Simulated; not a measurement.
Level of theory: DFT PBE, scalar-relativistic, plane waves, PAW. Settings: cutoff 420 eV, Γ-centred meshes spaced at most about 0.3 Å⁻¹, and about 0.25 Å⁻¹ or finer for metals (2π included), Gaussian smearing. No spin polarisation.

Each guess is relaxed in cell and atoms at zero pressure, on a coarse mesh first where it starts far from rest and then on a converged one. The steps can't lower the symmetry of the start, but it can rise. Energies are static (0 K, no zero-point motion).

Two unrelaxed guesses for Al₂GaSb₃:

A.

```cif
data_structure
_symmetry_space_group_name_H-M 'P6_3mc'
_symmetry_Int_Tables_number 186
_cell_length_a 4.0272
_cell_length_b 4.0272
_cell_length_c 19.9461
_cell_angle_alpha 90.000
_cell_angle_beta 90.000
_cell_angle_gamma 120.000
_cell_volume 280.15
loop_
_atom_site_label
_atom_site_type_symbol
_atom_site_symmetry_multiplicity
_atom_site_Wyckoff_symbol
_atom_site_fract_x
_atom_site_fract_y
_atom_site_fract_z
_atom_site_occupancy
Al1 Al 2 b 0.66667 0.33333 0.16689 1
Al2 Al 2 b 0.66667 0.33333 0.83356 1
Ga1 Ga 2 b 0.66667 0.33333 0.50023 1
Sb1 Sb 2 b 0.66667 0.33333 0.29141 1
Sb2 Sb 2 b 0.66667 0.33333 0.62474 1
Sb3 Sb 2 b 0.66667 0.33333 0.95807 1
```

B.

```cif
data_structure
_symmetry_space_group_name_H-M 'R3m:H'
_symmetry_Int_Tables_number 160
_cell_length_a 6.4439
_cell_length_b 6.4439
_cell_length_c 14.2935
_cell_angle_alpha 90.000
_cell_angle_beta 90.000
_cell_angle_gamma 120.000
_cell_volume 514.00
loop_
_atom_site_label
_atom_site_type_symbol
_atom_site_symmetry_multiplicity
_atom_site_Wyckoff_symbol
_atom_site_fract_x
_atom_site_fract_y
_atom_site_fract_z
_atom_site_occupancy
Al1 Al 3 a 0.33333 0.66667 0.20537 1
Al2 Al 3 a 0.33333 0.66667 0.36504 1
Ga1 Ga 3 a 0.33333 0.66667 0.89230 1
Sb1 Sb 9 b 0.19779 0.80221 0.28737 1
```

**Question.** Do they relax into the same structure? If not, which is lower?

**Answer.** No. A ends lower, by 0.43 eV/atom. A: P6_3mc at 23.3 Å³/atom → P6_3mc at 30.1 Å³/atom; B: R3m at 28.6 Å³/atom → R3m at 26.3 Å³/atom. Counting Sb atoms around Al and Ga (those within 1.25 times the shortest such distance or 1.15 times the sum of covalent radii, 1.27 where that leaves under three; a plus sign parts nearer from farther groups; the shortest distance is added where it exceeds 1.18 times the sum of covalent radii; a slash parts the counts of unlike sites), the end of A has Al 4, Ga 4 and the end of B has Al 3/6, Ga 6+3 from 3.4 Å. End of A. Conventional cell: a = 4.386 Å, c = 21.673 Å. Al on its first site is surrounded by 4 Sb at 2.69–2.71 Å; around Ga lie 4 Sb at 2.69–2.70 Å; Sb on its first site has 4 Al at 2.69–2.71 Å; 3 more sites not described. End of B. Conventional cell: a = 6.666 Å, c = 12.315 Å. Al on its first site is surrounded by 6 Sb at 2.80–2.83 Å; Ga has 1 Al at 2.76 Å, 6 Sb at 3.44 Å and 3 Sb at 3.76 Å; Sb is surrounded by 3 Al at 2.80–2.94 Å; 1 more site not described.

Ends held by symmetry can be saddle points. Neither end is the lowest form computed: that has Al and Ga ordered on zinc blende sites, space group P3m1 (No. 156) and lies 9 meV/atom below the better end. These runs have no spin–orbit coupling, which can matter for Sb. Some types were kept out of the candidates beforehand, so the set may lack a known form.
